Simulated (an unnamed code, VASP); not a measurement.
# Two plane-wave programs on C

The input INCAR:

```
SYSTEM = C
PREC = Accurate ; ENCUT = 600
EDIFF = 1E-6 ; ISMEAR = 0
SIGMA = 0.1 ; LREAL = .False.
LASPH = .True. ; NELM = 100
ALGO = Normal ; ISIF = 3
LWAVE = .False. ; LCHARG = .False.
GGA = PE ; IBRION = 2
NSW = 100 ; EDIFFG = -0.01
```

File KPOINTS:

```
regular mesh
0
Gamma
  20 20 42
  0 0 0
```

Contents of POSCAR:

```
C
1.0
    1.6943045302     -2.8661756798      0.0000000000
    1.6943045302      2.8661756798      0.0000000000
   -0.2136343167      0.0000000000      1.2685204008
C
1
Direct
    0.5000000000      0.5000000000      0.5000000000
```

Input for the unnamed code:

```yaml
crystal:
  lattice:
    - [1.6943045302, -2.8661756798, 0.0]
    - [1.6943045302, 2.8661756798, 0.0]
    - [-0.2136343167, 0.0, 1.2685204008]
  atoms:
    - { symbol: C, position: [0.5, 0.5, 0.5] }
basis:
  ecutwfc: 420
kpoints:
  mp_grid: { grid: [20, 20, 42] }
hamiltonian:
  xc: pbe
scf:
  occupations: { method: gaussian, width: 0.1 }
output:
  forces: true
  stress: true
  eigenvalues: true
relax:
  adjacent_minimum: "off"
  f_tol: 0.01
  max_steps: 80
  cell: { stress_tol: 0.05 }
```

Alike in both runs: task relaxation of cell and atoms; functional PBE; k mesh 20 × 20 × 42; occupations gaussian, width 0.1 eV; no spin polarisation.

|  | VASP | unnamed code |
| --- | --- | --- |
| version | VASP 6.6.1 | unnamed code |
| potentials or method | VASP PAW PBE potentials, release 64 (C) | scalar-relativistic, plane waves, PAW |
| plane-wave cutoff (eV) | 600 | 420 |
| valence electrons in the cell | 4 | 4 |

The unnamed code gave:

- gap on the k mesh at the Fermi level, each at its own relaxed structure (eV): none
- relaxed volume (Å³/atom): 21.43
- relaxed cell length with the largest relative difference (Å): 4.398
- energy change over the relaxation (meV/atom): -54

Q: Estimate VASP's values.

A: gap on the k mesh at the Fermi level, each at its own relaxed structure (eV): none; relaxed volume (Å³/atom): 17.41; relaxed cell length with the largest relative difference (Å): 3.967; energy change over the relaxation (meV/atom): -42.

A gap of «none» marks a metal or a gap that the smearing closes. One of these differences is far larger than is usual between the two programs; its cause wasn't traced.

Caveats: the volume moved by over 15 % (VASP).
